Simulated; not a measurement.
**Cu2Te: how the settings move a single-point run**

How sensitive is a single-point run of Cu2Te to its settings? A reference run comes first, then six runs with altered input. The cell is built on a prototype (antifluorite) and needn't be the phase found in nature.

Program: an electronic-structure code. Level of theory: reference: DFT, HSE06, plane waves, PAW. These are calculated values, not measurements.

2 further runs of the same task are left out: 2 that didn't finish.

## Step 1: Starting point

Symmetry: Fm-3m, No. 225, cubic system. The conventional cell has a = 6.119 Å, b = 6.119 Å, c = 6.119 Å, α = 90.00°, β = 90.00°, γ = 90.00°. Around Te (site symmetry m-3m) lie 8 Cu at 2.65 Å. Cu (site symmetry -43m) has 4 Te at 2.65 Å as nearest neighbours.

Structure file:

```
CELL_PARAMETERS angstrom
0.00000 3.05957 3.05957
3.05957 0.00000 3.05957
3.05957 3.05957 0.00000
ATOMIC_POSITIONS crystal
Te 0.00000 0.00000 0.00000
Cu 0.25000 0.25000 0.25000
Cu 0.75000 0.75000 0.75000
```

## Step 2: Reference

input.yaml reads:

```yaml
crystal:
  lattice:
    - [0.0, 3.0595730259, 3.0595730259]
    - [3.0595730259, 0.0, 3.0595730259]
    - [3.0595730259, 3.0595730259, 0.0]
  atoms:
    - { symbol: Te, position: [0.0, 0.0, 0.0] }
    - { symbol: Cu, position: [0.25, 0.25, 0.25] }
    - { symbol: Cu, position: [0.75, 0.75, 0.75] }
kpoints:
  mp_grid: { grid: [4, 4, 4] }
hamiltonian:
  xc: hse06
scf:
  occupations: { method: fermi_dirac, width: 0.02 }
  n_extra_bands: 4
output:
  forces: true
  stress: true
  eigenvalues: true
  write_density: true
  write_potential: true
  elf: true
  volumetric_format: npy
```

On the command line:

```bash
dft run input.yaml --threads 4 --pin off --max-ram 3686MiB --backend cpu --events-out ev --progress --plain --runs-dir out
```

## Step 3: Changed: xc wpbeh

Changes to input.yaml since step 2:

```diff
@@ -12,3 +12,3 @@
 hamiltonian:
-  xc: hse06
+  xc: wpbeh
 scf:
@@ -20,5 +20 @@
   eigenvalues: true
-  write_density: true
-  write_potential: true
-  elf: true
-  volumetric_format: npy
```

## Step 4: Changing settings: exchange pbe, correlation pbe, coeff 1.0, omega 0.1

Changes to input.yaml since step 2:

```diff
@@ -12,3 +12,3 @@
 hamiltonian:
-  xc: hse06
+  xc: { exchange: pbe, correlation: pbe, exx: { coeff: 1.0, omega: 0.1 } }
 scf:
@@ -20,5 +20 @@
   eigenvalues: true
-  write_density: true
-  write_potential: true
-  elf: true
-  volumetric_format: npy
```

## Step 5: Changing settings: exchange pbe, correlation pbe, coeff 0.1, omega 0.5

Changes to input.yaml since step 2:

```diff
@@ -12,3 +12,3 @@
 hamiltonian:
-  xc: hse06
+  xc: { exchange: pbe, correlation: pbe, exx: { coeff: 0.1, omega: 0.5 } }
 scf:
@@ -20,5 +20 @@
   eigenvalues: true
-  write_density: true
-  write_potential: true
-  elf: true
-  volumetric_format: npy
```

## Step 6: Variant: exchange pbe, correlation pbe, coeff 0.1, omega 0.1

Changes to input.yaml since step 2:

```diff
@@ -12,3 +12,3 @@
 hamiltonian:
-  xc: hse06
+  xc: { exchange: pbe, correlation: pbe, exx: { coeff: 0.1, omega: 0.1 } }
 scf:
@@ -20,5 +20 @@
   eigenvalues: true
-  write_density: true
-  write_potential: true
-  elf: true
-  volumetric_format: npy
```

## Step 7: Changed: occupations.method cold, occupations.width 0.05

Changes to input.yaml since step 2:

```diff
@@ -14,3 +14,3 @@
 scf:
-  occupations: { method: fermi_dirac, width: 0.02 }
+  occupations: { method: cold, width: 0.05 }
   n_extra_bands: 4
@@ -20,5 +20 @@
   eigenvalues: true
-  write_density: true
-  write_potential: true
-  elf: true
-  volumetric_format: npy
```

## Step 8: Changing settings: occupations.method methfessel_paxton, occupations.width 0.05

Changes to input.yaml since step 2:

```diff
@@ -14,3 +14,3 @@
 scf:
-  occupations: { method: fermi_dirac, width: 0.02 }
+  occupations: { method: methfessel_paxton, width: 0.05 }
   n_extra_bands: 4
@@ -20,5 +20 @@
   eigenvalues: true
-  write_density: true
-  write_potential: true
-  elf: true
-  volumetric_format: npy
```

Q: Predict the outcome of this session. Wanted: for each run, ending; energy change; pressure; gap; force.

**Answer**, as computed:

```
                                                            run     ending       energy change  pressure (GPa)  gap (eV)  force (eV/Å)  cycles  time
                                                      reference  converged                   0             2.4      0.93          0.00      23  25 s
                                                    1: xc wpbeh  converged      not comparable             2.7      0.88          0.00      24  24 s
         2: exchange pbe, correlation pbe, coeff 1.0, omega 0.1  converged      not comparable             4.6      5.59          0.00      37  30 s
         3: exchange pbe, correlation pbe, coeff 0.1, omega 0.5  converged      not comparable             2.6      0.07          0.00      20  24 s
         4: exchange pbe, correlation pbe, coeff 0.1, omega 0.1  converged      not comparable             2.2      0.34          0.00      20  22 s
             5: occupations.method cold, occupations.width 0.05  converged  0.0 meV/atom (σ→0)             2.4      0.93          0.00      25  22 s
6: occupations.method methfessel_paxton, occupations.width 0.05  converged  0.0 meV/atom (σ→0)             2.4      0.93          0.00      24  23 s
```

Times don't compare one to one where runs were asked for different outputs or read a saved state (see the inputs); cycles may leave out searches for a lower state.

Residual by cycle in the longest SCF loop of each run; runs are numbered as in the table. The quantity is the density residual dr2, in eV.

```
cycle  reference    run 1    run 2    run 3    run 4    run 5    run 6
    1    0.00148   0.0275  0.00418    0.241  0.00133  0.00149    0.829
    2    0.00161   0.0198   0.0132    0.336   7.2e-4   6.0e-4    0.471
    3     5.0e-4   3.2e-4   8.8e-5  0.00268   6.7e-4   5.2e-4   0.0303
    4     8.4e-5   5.8e-5   1.1e-5  0.00337   2.1e-5   6.2e-5  0.00321
    5     2.6e-6   9.0e-6   3.6e-7   2.8e-4   7.5e-7   1.7e-5  0.00257
    6     2.0e-7   1.2e-5   6.1e-8   5.5e-4   7.3e-8   2.2e-6  0.00556
    7     4.7e-9   2.8e-7   4.9e-9   1.5e-5   3.7e-9   1.2e-6   1.8e-4
    8     1.2e-9   2.5e-8  2.4e-11   5.1e-5  1.4e-11   6.7e-8   1.1e-4
    9    1.2e-10   3.0e-9        -   2.5e-7        -   2.3e-9   8.7e-5
   10          -  2.0e-10        -        -        -  7.0e-11   3.4e-6
```

**Reading.** Of the converged runs whose energies compare with the reference's, none moves it noticeably. The gap of the reference lacks spin-orbit coupling, though the cell holds Te.

Run times: 7 timed runs behind this (inputs of 3 atoms) needed 22 to 30 s of wall time each (median 24 s), on 4 threads (processor not recorded). For example: HSE06 single point, 25 s. The program was a development build.
